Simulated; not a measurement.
Method: DFT PBE, scalar-relativistic, plane waves, PAW. Settings: cutoff 420 eV, Γ-centred meshes spaced at most about 0.3 Å⁻¹ (2π included), Gaussian smearing. No spin polarisation.

Each guess is relaxed in cell and atoms at zero pressure, on a coarse mesh first where it starts far from rest and then on a converged one. The steps can't lower the symmetry of the start, but it can rise. Energies are static (0 K, no zero-point motion).

Two unrelaxed guesses for Al3B2N5:

Guess 1.

```xyz
10
Lattice="9.0659 -1.3454 0.0000 9.0659 1.3454 0.0000 -1.0388 0.0000 4.6617" Properties=species:S:1:pos:R:3 pbc="T T T"
Al   18.1289    0.0000    0.0021
Al   10.4607    0.0000    1.8668
Al    2.7925    0.0000    3.7315
B    14.2948    0.0000    0.9345
B     6.6266    0.0000    2.7991
N    12.3220    0.0000    4.3546
N     9.5267    0.0000    0.6253
N     5.6926    0.0000    1.5576
N     1.8585    0.0000    2.4899
N    16.1561    0.0000    3.4223
```

Guess 2.

```xyz
10
Lattice="-1.5901 1.5901 11.2439 1.5901 -1.5901 11.2439 1.5901 1.5901 -11.2439" Properties=species:S:1:pos:R:3 pbc="T T T"
Al    0.0000    0.0000   13.4926
Al    0.0000    0.0000    8.9951
Al    0.0000    0.0000    0.0000
B     0.0000    0.0000    4.4975
B     0.0000    0.0000   17.9902
N     0.0000    0.0000   15.7414
N     0.0000    0.0000    6.7463
N     0.0000    0.0000   20.2389
N     0.0000    0.0000   11.2439
N     0.0000    0.0000    2.2488
```

Question: Do they relax into the same structure? If not, which is lower?

Answer: No. Guess 1 ends lower, by 0.48 eV/atom. Guess 1: Cm at 11.4 Å³/atom → Cm at 12.4 Å³/atom; Guess 2: I4/mmm at 11.4 Å³/atom → I4/mmm at 7.5 Å³/atom. Counting N atoms around Al and B (those within 1.25 times the shortest such distance or 1.15 times the sum of covalent radii, 1.27 where that leaves under three; a plus sign parts nearer from farther groups; a slash parts the counts of unlike sites), the end of guess 1 has Al 3+1/3+2, B 3 and the end of guess 2 has Al 1+5/6, B 1+1. End of guess 1. Conventional cell: a = 18.143 Å, b = 2.758 Å, c = 5.029 Å, β = 99.3°. Al on its first site is surrounded by 3 N at 1.83–1.85 Å and 1 N at 2.04 Å; B on its first site has 3 N at 1.46–1.54 Å; N on its first site has 1 B at 1.46 Å, 2 Al at 1.86 Å and 1 Al at 2.05 Å; 7 more sites not described. End of guess 2. Conventional cell: a = 2.861 Å, c = 18.289 Å. Around Al on a site of symmetry 4mm lie 1 N at 1.82 Å and 5 N at 2.02–2.05 Å; B has 1 N at 1.49 Å and 1 N at 1.71 Å; N on a site of symmetry 4/mmm is surrounded by 6 Al at 2.02–2.05 Å; 3 more sites not described.

Ends held by symmetry can be saddle points.
